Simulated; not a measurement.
# SrZn$_{2}$Sb$_{2}$: reading a single point

```xyz
5
Lattice="2.2074 3.8323 0.1504 -2.2471 3.8552 0.1493 0.0019 0.2967 7.8329" Properties=species:S:1:pos:R:3 pbc="T T T"
Zn    0.0036    2.8525    5.1871
Zn    0.0067    5.4196    3.1087
Sr    0.0482    7.7790    8.0566
Sb    0.0367    2.6563    2.1931
Sb    0.0499    5.3761    5.8938
```

The numbers come from plane-wave PAW DFT: r2SCAN, no spin polarisation, 500 eV, 5×5×3 (shifted by 0.5, 0.5, 0 steps) k points, fermi-dirac occupations (width 0.1 eV). Nothing was relaxed.

**Contacts.** Zn–Sb at 2.59 Å: least valence density 0.39 e/Å³ and ELF 0.46 there. Sr–Sb at 3.21 Å: least valence density 0.15 e/Å³ and ELF 0.12 there, a closed-shell (ionic or weak) contact. Sr–Zn at 3.55 Å: least valence density 0.07 e/Å³ and ELF 0.06 there. Both are smooth PAW fields, read partly inside the augmentation spheres.
**Electronic structure.** The gap on the k mesh is 0.61 eV; the mesh may miss the band edges, so the true gap of this level can be smaller.
**Formation energy.** -0.56 eV an atom against the elements' usual phases (free molecules for gases, crystals otherwise, with no correction for O₂ or N₂), so it is bound against them; other compounds may still compete. Relaxing would lower it.
**Stress.** The pressure is 1.8 GPa (compression positive), so with the atoms held at these fractions the cell would first expand. The principal stresses -0.9, 2.3, 3.8 GPa differ, so its shape would change too.

Origin: a known structure type with other elements, at an estimated volume, so it need not be a known compound. Caveats: an odd or shifted mesh can miss the band edges, so this level's true gap may be smaller; no spin-orbit coupling, which can shift this gap by tenths of an eV.

Time and hardware: the run behind this (5 atoms in its input) needed 35 s of wall time on one thread (processor not recorded). The program was a development build.
